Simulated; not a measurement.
**Structure search for BeZn₂S₂O**

The calculation used DFT PBE, scalar-relativistic, plane waves, PAW. All cells share a 420 eV cutoff and Γ-centred k meshes spaced at most about 0.3 Å⁻¹ (about 0.25 or finer for metals, 2π included). Spin is collinear in cells that carry moments; the others ran without spin or lost their moments.

Energies over the elements count from the elements' standard structures at the same level (O₂ as a molecule), with no fitted energy shifts.

Temperature and zero-point effects are left out. Only the structures computed here compete, so a lower one can exist. For metals, differences of a few meV/atom aren't resolved. Weakly bound directions are ill-defined at this level, which has no dispersion term (P4/mmm, P4mm, P6/mmm at 31.4 Å³/atom), and this can change margins and order among such cells. Kohn–Sham gaps at this level usually fall short of measured ones. The zero gap of P-4m2, I4/mmm may come from the functional, which often closes small gaps. The reference form of S is held partly by dispersion forces, which this level lacks. The magnetic state reached may not be the lowest.

Invented guesses were relaxed alike, and ends that match in structure, energy and magnetic state were merged. ΔE counts from the first row. Coordination counts O or S atoms around Be and Zn (for each partner element, those within 1.25 times its shortest distance or 1.15 times the sum of covalent radii, where it is the nearest in units of that sum or under 1.3; the shortest distance is added where it is long for a bond; a slash parts the counts of unlike sites). The ends were matched against large subsets of the Crystallography Open Database and the Materials Project, so a missing match doesn't prove that a structure is unreported.

```
#             reached from  type and space group  atoms  Å³/atom               coordination  ΔE (meV/atom)  gap on mesh (eV)           moments  in databases
1              random cell      P4/mmm (No. 123)      6     24.4                 Be 2, Zn 6              0              1.50              none      no match
2    La2BrClO2 type (P4mm)         P4mm (No. 99)      6     18.3  Be 4, Zn 4 from 2.9 Å/1+4            202              0.00              none      no match
3              random cell      P6/mmm (No. 191)      6     13.5      Be 6 from 2.6 Å, Zn 2            248              0.00              none      no match
4  Nd2FeSi2Ru type (P-4m2)       P-4m2 (No. 115)      6     18.3      Be 4, Zn 1 from 2.7 Å            295              0.00              none      no match
5              random cell      P6/mmm (No. 191)     12     31.4                 Be 1, Zn 3            300              0.00  parallel, 0.4 μB      no match
6   LaB2Pt2C type (I4/mmm)      I4/mmm (No. 139)      6     18.6      Be 8 from 3.7 Å, Zn 5            405              0.00              none      no match
```

The lowest: Space group P4/mmm (No. 123), tetragonal, a = 4.345 Å, c = 7.760 Å. Be is surrounded by 2 S at 1.82 Å and 4 Zn at 2.17 Å; Zn is surrounded by 2 Be at 2.17 Å, 2 O at 2.17 Å and 4 S at 2.83 Å; S has 1 Be at 1.82 Å; around O lie 4 Zn at 2.17 Å. Its energy over the elements is −0.224 eV/atom. Whether it is stable depends on the other phases of the system, which aren't compared here. An observed structure of this formula, if there is one, may be missing.

```
CELL_PARAMETERS angstrom
4.34498 0.00000 0.00000
0.00000 4.34498 0.00000
0.00000 0.00000 7.76048
ATOMIC_POSITIONS crystal
Be 0.00000 0.00000 0.00000
Zn 0.00000 0.50000 0.00000
Zn 0.50000 0.00000 0.00000
S 0.00000 0.00000 0.76553
S 0.00000 0.00000 0.23447
O 0.50000 0.50000 0.00000
```

The second: Space group P4mm (No. 99), tetragonal, a = 4.009 Å, c = 6.827 Å. Be has 4 S at 2.15 Å and 1 Zn at 2.35 Å; Zn on its first site has 1 O at 1.83 Å and 4 S at 2.50 Å; S is surrounded by 2 Be at 2.15 Å, 2 Zn at 2.50 Å and 4 S at 2.83 Å; O is surrounded by 1 Zn at 1.83 Å and 4 Zn at 2.86 Å; 1 more site not described. Counting O or S atoms around Be and Zn, the first has Be 2, Zn 6 and the second has Be 4, Zn 4 from 2.9 Å/1+4. Cells relaxed within their symmetry can be saddle points.

```cif
data_structure
_symmetry_space_group_name_H-M 'P4mm'
_symmetry_Int_Tables_number 99
_cell_length_a 4.0092
_cell_length_b 4.0092
_cell_length_c 6.8265
_cell_angle_alpha 90.000
_cell_angle_beta 90.000
_cell_angle_gamma 90.000
_cell_volume 109.73
loop_
_atom_site_label
_atom_site_type_symbol
_atom_site_symmetry_multiplicity
_atom_site_Wyckoff_symbol
_atom_site_fract_x
_atom_site_fract_y
_atom_site_fract_z
_atom_site_occupancy
Be1 Be 1 b 0.50000 0.50000 0.02982 1
Zn1 Zn 1 a 0.00000 0.00000 0.36421 1
Zn2 Zn 1 b 0.50000 0.50000 0.68583 1
S1 S 2 c 0.50000 0.00000 0.14418 1
O1 O 1 a 0.00000 0.00000 0.63177 1
```

Some candidate types were left out of the draw beforehand, so a known form may be missing.
